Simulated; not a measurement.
**A disordered cell of RbLuO2 beside its crystal**

Level of theory: PBEsol, no spin polarisation, scalar-relativistic; plane waves to 420 eV (PAW set soft_2). The crystal was solved on a k mesh of 9×9×9 points, the disordered cell on 2×2×2.

The crystal, relaxed (space group 166):

```yaml
crystal:
  lattice:
    - [1.69221, 0.97700, 6.42813]
    - [-1.69221, 0.97700, 6.42813]
    - [0.00000, -1.95400, 6.42813]
  atoms:
    - { symbol: Rb, position: [0.50000, 0.50000, 0.50000] }
    - { symbol: Lu, position: [0.00000, 0.00000, 0.00000] }
    - { symbol: O, position: [0.27498, 0.27498, 0.27498] }
    - { symbol: O, position: [0.72502, 0.72502, 0.72502] }
```

24 atoms were packed at random into a cubic cell of 22 % more volume than the crystal, run there for 480 fs with a thermostat set to 3794 K, cooled for 480 fs (to 490 K at the end) and relaxed with the volume free. That is too short for the atoms to find their places (mean square shift in the hot run: Rb 1.3, Lu 0.8, O 3.4 Å²), so the result is one frozen random packing, not an equilibrated glass.

How do coordination, energy and volume compare with the crystal's?



| neighbours | within (Å) | crystal, mean (range) | disordered, mean (range) | mean distance, crystal (Å) | mean distance, disordered (Å) |
| --- | --- | --- | --- | --- | --- |
| O around Lu | 2.93 | 6.0 | 4.8 (4 to 6) | 2.25 | 2.23 |
| O around Rb | 3.72 | 6.0 | 6.3 (5 to 8) | 2.86 | 2.98 |

The disordered cell lies 0.35 eV an atom above the crystal and takes 18 % more volume. That lies within a few per cent of the volume it was packed at and isn't the density of an equilibrated glass. Its gap on the mesh is 2.39 eV, against 3.30 eV in the crystal. Bader charges: Rb 0.74 to 0.80 e, Lu 1.92 to 2.05 e, O -1.43 to -1.34 e.

The disordered cell:

```
RbLuO2 disordered
1.0
     7.6758    0.0000    0.0000
     0.0000    7.6758    0.0000
     0.0000    0.0000    7.6758
Lu O Rb
6 12 6
Direct
  0.5627 0.2178 0.0724
  0.8422 0.0809 0.3106
  0.0881 0.7774 0.6202
  0.8714 0.8758 0.9555
  0.4410 0.7816 0.9705
  0.9005 0.4862 0.2992
  0.9103 0.9737 0.5475
  0.3928 0.0768 0.9226
  0.8167 0.1476 0.9879
  0.9064 0.7523 0.1955
  0.3210 0.7857 0.5081
  0.5878 0.9595 0.1968
  0.1374 0.7831 0.8898
  0.6855 0.3098 0.3444
  0.9824 0.5375 0.5463
  0.6615 0.7708 0.8212
  0.0484 0.2682 0.2559
  0.4726 0.5009 0.0468
  0.6338 0.7149 0.4417
  0.1463 0.3351 0.8981
  0.2227 0.9677 0.2383
  0.3251 0.4432 0.3869
  0.5289 0.0558 0.6150
  0.7344 0.4307 0.7564
```

Caveats: relaxed at the zone centre alone, so forces of up to 0.2 eV/Å are left on the mesh used here; the cell was held cubic, which leaves uneven stresses of up to 3.9 GPa; one small cell; the crystal itself isn't shown to be the stable phase.

Wall times, where recorded: PBEsol cell relaxation (3 runs, 4 to 24 atoms), 4.1 to 37 s each; PBEsol single point (24 atoms), 50 s; PBEsol dynamics run (2 runs, 24 atoms), 7.5 to 8.4 min each. They ran on 8 threads of Arm Neoverse V1. Launch command: `dft run input.yaml --threads 8 --pin off --max-ram 14336MiB --backend cpu --events-out ev --progress --plain --runs-dir out`. This isn't a like-for-like benchmark. The hosts were shared, so the times are rough. The program was a development build.
